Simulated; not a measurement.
## Al3Ru2: start and end of a relaxation

The guess for Al3Ru2 was proposed by analogy with related compounds (I4/mmm, No. 139). Its size is a guess.

start.cif

```cif
data_structure
_symmetry_space_group_name_H-M 'P 1'
_symmetry_Int_Tables_number 1
_cell_length_a 7.5701
_cell_length_b 7.5701
_cell_length_c 7.5701
_cell_angle_alpha 156.524
_cell_angle_beta 156.524
_cell_angle_gamma 33.440
_cell_volume 68.78
loop_
_atom_site_label
_atom_site_type_symbol
_atom_site_fract_x
_atom_site_fract_y
_atom_site_fract_z
_atom_site_occupancy
Al1 Al 0.19000 0.19000 0.00000 1
Al2 Al 0.81000 0.81000 0.00000 1
Al3 Al 0.00000 0.00000 0.00000 1
Ru1 Ru 0.60500 0.60500 0.00000 1
Ru2 Ru 0.39500 0.39500 0.00000 1
```

Computed with an electronic-structure code, DFT PBE, scalar-relativistic, plane waves, PAW. Cutoff 420 eV, Gaussian smearing, Γ-centred meshes. Cell and atoms relax first on a coarse mesh, the cell is then made exact in the group found at 0.06 to 0.08 Å, and last on a converged mesh; the steps can't lower the symmetry of their start. No spin polarisation.

end.cif

```cif
data_structure
_symmetry_space_group_name_H-M 'P 1'
_symmetry_Int_Tables_number 1
_cell_length_a 7.5115
_cell_length_b 7.5115
_cell_length_c 7.5115
_cell_angle_alpha 156.181
_cell_angle_beta 156.181
_cell_angle_gamma 33.936
_cell_volume 69.05
loop_
_atom_site_label
_atom_site_type_symbol
_atom_site_fract_x
_atom_site_fract_y
_atom_site_fract_z
_atom_site_occupancy
Al1 Al 0.19401 0.19401 0.00000 1
Al2 Al 0.80599 0.80599 0.00000 1
Al3 Al 0.00000 0.00000 0.00000 1
Ru1 Ru 0.60586 0.60586 0.00000 1
Ru2 Ru 0.39414 0.39414 0.00000 1
```

The symmetry stays I4/mmm (No. 139). The volume per atom stays near 13.8 Å³. The shortest distance goes from 2.50 Å (Al–Ru) to 2.53 Å (Al–Ru).

```yaml
Volume_per_atom: 13.81 Å³
Density: 6.81 g/cm³
Formation_energy: −0.68 eV/atom
Gap_on_the_14×14×14_mesh_of_the_5-atom_cell: 0 eV (a metal)
```

The zero of energy is the elements' standard structures at the same level; no fitted shifts are applied. A negative formation energy is needed for stability but isn't enough: competing phases decide.

The last run used Gaussian smearing of 0.10 eV. A later test with randomly moved atoms came back to the same energy, though modes that don't fit the test's cell weren't probed.

Wall-clock times with 5 atoms in the input, where recorded: PBE single point, 19 s; PBE cell relaxation (2 runs), 19 to 99 s each. They ran on one thread of Intel Xeon Platinum 8488C (Sapphire Rapids). Launch command: `dft run input.yaml --threads 1 --pin off --max-ram 2560MiB --backend cpu --events-out ev --progress --plain --runs-dir out`. Each time covers all that its run computed. The hosts were shared, so the times are rough. The program was a development build.
